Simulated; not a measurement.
The calculation used an electronic-structure code, DFT PBE, scalar-relativistic, plane waves, PAW. All cells share a 420 eV cutoff and Γ-centred k meshes spaced at most about 0.3 Å⁻¹ (about 0.25 or finer for metals, 2π included). Spin is collinear.

Each guess is relaxed in cell and atoms at zero pressure, on a coarse mesh first where it starts far from rest and then on a converged one. The steps can't lower the symmetry of the start, but it can rise. Energies are static (0 K, no zero-point motion).

Two unrelaxed guesses for RuBrF3:

Guess 1. (collinear spin from parallel moments)

```
CELL_PARAMETERS angstrom
4.10110 0.00000 0.00000
0.00000 4.10110 0.00000
0.00000 0.00000 4.10110
ATOMIC_POSITIONS crystal
Ru 0.50000 0.50000 0.50000
Br 0.00000 0.00000 0.00000
F 0.00000 0.50000 0.50000
F 0.50000 0.00000 0.50000
F 0.50000 0.50000 0.00000
```

Guess 2. (collinear spin from parallel moments)

```
CELL_PARAMETERS angstrom
-2.14603 2.27448 4.84613
2.14603 -2.27448 4.84613
2.14603 2.27448 -4.84613
ATOMIC_POSITIONS crystal
Ru 0.00000 0.50000 0.50000
Br 0.00000 0.00000 0.00000
F 0.78234 0.78234 0.00000
F 0.50000 0.00000 0.50000
F 0.21766 0.21766 0.00000
```

Question: Where do they end, and which end is lower?

Answer: Guess 1 ends lower, by 194 meV/atom. Guess 1: Pm-3m at 13.8 Å³/atom → Pm-3m (cubic perovskite type) at 14.7 Å³/atom; Guess 2: Immm at 18.9 Å³/atom → Immm at 18.0 Å³/atom. Counting Br or F atoms around Ru (for each partner element, those within 1.25 times its shortest distance or 1.15 times the sum of covalent radii, where it is the nearest in units of that sum or under 1.3; a plus sign parts groups by distance over the sum of covalent radii), the end of guess 1 has Ru 6 and the end of guess 2 has Ru 2+4. End of guess 1. Conventional cell: a = 4.191 Å. Around Ru lie 6 F at 2.10 Å; Br is surrounded by 12 F at 2.96 Å (long against covalent radii, as for large ions); F is surrounded by 2 Ru at 2.10 Å, 4 Br at 2.96 Å and 8 F at 2.96 Å. End of guess 2. Conventional cell: a = 3.844 Å, b = 5.018 Å, c = 9.325 Å. Around Ru lie 4 F at 2.24 Å and 2 Br at 2.51 Å; around Br lie 2 F at 1.92 Å and 2 Ru at 2.51 Å; F on a site of symmetry mm2 is surrounded by 2 Ru at 2.24 Å, 1 F at 2.31 Å and 2 F at 2.76 Å; 1 more site not described.

Ends held by symmetry can be saddle points. Weakly bound directions are ill-defined at this level, which has no dispersion term (Immm), and this can change margins and order among such cells. The magnetic state reached may not be the lowest. Some structure types and database cells were kept out of the candidates from the start, so a known form may be missing.
